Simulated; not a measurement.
Computed with DFT PBE, scalar-relativistic, plane waves, PAW. All cells share a 420 eV cutoff and Γ-centred k meshes spaced about 0.3 Å⁻¹ or finer (0.25 for metals, 2π included). No spin polarisation.

A search over trial structures of Nb3GeP3S gave this relaxed cell.

```xyz
8
Lattice="3.5959 0.0000 0.0000 0.0000 3.5959 0.0000 0.0000 0.0000 10.5265" Properties=species:S:1:pos:R:3 pbc="T T T"
Nb    1.7979    1.7979    2.9357
Nb    0.0000    0.0000    5.2632
Nb    1.7979    1.7979    7.5907
Ge    0.0000    0.0000    0.0000
P     0.0000    0.0000    2.5309
P     1.7979    1.7979    5.2632
P     0.0000    0.0000    7.9955
S     1.7979    1.7979    0.0000
```

Wave vectors count in units of this cell's reciprocal vectors.

**Question.** Is it a true minimum?

**Answer.** No. The phonons on a 2×2×1 q mesh of the computed 8-atom cell go imaginary, to 125i cm⁻¹ at q = (0.00, -0.50, 0.00). (Phonon run: 8×8×4 k mesh, Gaussian smearing of 0.10 eV.) With atoms moved at random and symmetry off, it falls by 24 meV/atom into P4mm (No. 99). Conventional cell: a = 3.541 Å, c = 11.056 Å. Around Nb on its first site lie 1 P at 2.30 Å and 4 P at 2.62 Å; Ge is surrounded by 1 P at 2.49 Å, 4 S at 2.55 Å and 1 P at 2.70 Å; P on its first site is surrounded by 1 Ge at 2.49 Å and 4 Nb at 2.62 Å; S is surrounded by 4 Ge at 2.55 Å and 1 Nb at 2.60 Å; 4 more sites not described.

```cif
data_structure
_symmetry_space_group_name_H-M 'P4mm'
_symmetry_Int_Tables_number 99
_cell_length_a 3.5413
_cell_length_b 3.5413
_cell_length_c 11.0558
_cell_angle_alpha 90.000
_cell_angle_beta 90.000
_cell_angle_gamma 90.000
_cell_volume 138.65
loop_
_atom_site_label
_atom_site_type_symbol
_atom_site_symmetry_multiplicity
_atom_site_Wyckoff_symbol
_atom_site_fract_x
_atom_site_fract_y
_atom_site_fract_z
_atom_site_occupancy
Nb1 Nb 1 b 0.50000 0.50000 0.29640 1
Nb2 Nb 1 a 0.00000 0.00000 0.52573 1
Nb3 Nb 1 b 0.50000 0.50000 0.72508 1
Ge1 Ge 1 a 0.00000 0.00000 0.00216 1
P1 P 1 a 0.00000 0.00000 0.22763 1
P2 P 1 b 0.50000 0.50000 0.50475 1
P3 P 1 a 0.00000 0.00000 0.75794 1
S1 S 1 b 0.50000 0.50000 0.96030 1
```

Phonons of metals hang on the k mesh and the smearing.

Wall-clock times, where recorded: PBE cell relaxation (2 runs, 8 atoms), 65 s to 3.3 min each on one thread; PBE phonon run, 8.7 min on 3 threads. They ran on Intel Xeon Platinum 8488C (Sapphire Rapids). Launch command of the longest: `dft run input.yaml --threads 3 --pin off --max-ram 7680MiB --backend cpu --events-out ev --progress --plain --runs-dir out`. Each time covers all that its run computed. The hosts were shared, so the times are rough. The program was a development build.
